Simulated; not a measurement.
## K₂TiF₆: reading a single point

```xyz
18
Lattice="5.6597 0.0000 0.0000 0.0156 4.6009 0.0000 0.0000 0.0000 25.1491" Properties=species:S:1:pos:R:3 pbc="T T T"
F     2.9713    1.1362   10.8255
F     0.1829    1.0886   15.7751
F     5.6026    1.2832   10.9633
F     2.8798    1.0567   15.7091
F     4.2568    1.1120    8.5509
F     1.5675    1.0383   13.4516
F     5.5135    3.4143    9.4690
F     2.7980    3.5264   14.0907
F     4.2304    3.5566   11.6150
F     1.5989    3.4096   16.3990
F     3.1409    3.3930    9.3977
F     0.3606    3.4757   14.1297
Ti    4.3265    4.5195   10.0879
Ti    1.6452    4.5768   14.9894
K     1.5154    3.1886   11.7874
K     4.2922    3.3207   16.6491
K     1.3974    1.3772    8.5000
K     4.2394    1.4848   13.3901
```

Method: PBE, dipole correction along c with an applied field of -0.059 V/Å, collinear spin; PAW, plane waves to 420 eV, 3×4×1 Γ-centred mesh, fermi-dirac occupations (width 0.1 eV), atoms fixed.

The state carries no moments; the state need not be the lowest.

**Charges.** Bader charges in e: K +0.90, Ti +2.43, F -0.76 to -0.66. In the mean Ti gives up most and F takes most.
**Contacts.** F–Ti at 1.74 Å: least valence density 1.17 e/Å³ and ELF 0.25 there. K–F at 2.60 Å: least valence density 0.13 e/Å³ and ELF 0.03 there, a closed-shell (ionic or weak) contact. These are pseudo-fields; inside the PAW spheres they differ from the all-electron ones.
**Band edges.** Within 0.7 eV of the edges, the states project mainly on F p (99 %) below the gap and on Ti d (78 %) and F p (17 %) above it.
**Electronic structure.** The gap on the k mesh is 4.01 eV; the mesh may miss the band edges, so the true gap of this level can be smaller.
**Forces.** The largest is on Ti13: 4.37 eV/Å, components (-0.97, 4.13, 1.05). It makes 147° with the line to a nearest neighbour, F7 at 1.74 Å, pointing away from it.

Origin: a slab in vacuum, so it need not be a known compound. Caveats: the exchange-correlation potential is rough where the density is thin; an odd or shifted mesh can miss the band edges, so this level's true gap may be smaller; atoms or cell far from equilibrium; stress is the mean over slab and vacuum.

Time and hardware: the run behind this (18 atoms in its input) took 95 s (wall time) on 4 threads (processor not recorded). The program was a development build.
